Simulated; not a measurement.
Input and command of a calculation (plane waves; scalar-relativistic PAW potentials unless the input names others):

```yaml
crystal:
  lattice:
    - [4.0391116474, 2.9e-07, 0.0]
    - [-2.0195560748, 3.4979731504, 0.0]
    - [0.0, 0.0, 9.8937349714]
  atoms:
    - { symbol: Ca, position: [0.0, 0.0, 0.0] }
    - { symbol: S, position: [0.6666666667, 0.3333333333, 0.1666666667] }
    - { symbol: Ca, position: [0.3333333333, 0.6666666667, 0.3333333333] }
    - { symbol: S, position: [0.0, 0.0, 0.5] }
    - { symbol: Ca, position: [0.6666666667, 0.3333333333, 0.6666666667] }
    - { symbol: S, position: [0.3333333333, 0.6666666667, 0.8333333333] }
basis:
  ecutwfc: 420
kpoints:
  mp_grid: { grid: [9, 9, 4] }
hamiltonian:
  xc: pbe
scf:
  max_iter: 60
output:
  forces: true
  eigenvalues: true
  stress: true
```

```bash
dft run input.yaml --threads 1 --pin off --max-ram 2560MiB --backend cpu --events-out ev --progress --plain --runs-dir out
```

Task: What is wrong with this input?

Result: The program refuses it, because of no occupation method (scf.occupations: {"method": "gaussian", "width": 0.02} → not typed). With the sound run's settings it is accepted.

Abridged log:
```
Error: YAML parse error: `scf.occupations.method` is required: fixed only where the cell keeps a band gap throughout the run, explicit beside scf.occupations.values (under evaluate: without them), else a smearing such as fermi_dirac (scf.occupations.width is optional; its entry in the input reference gives the default)
```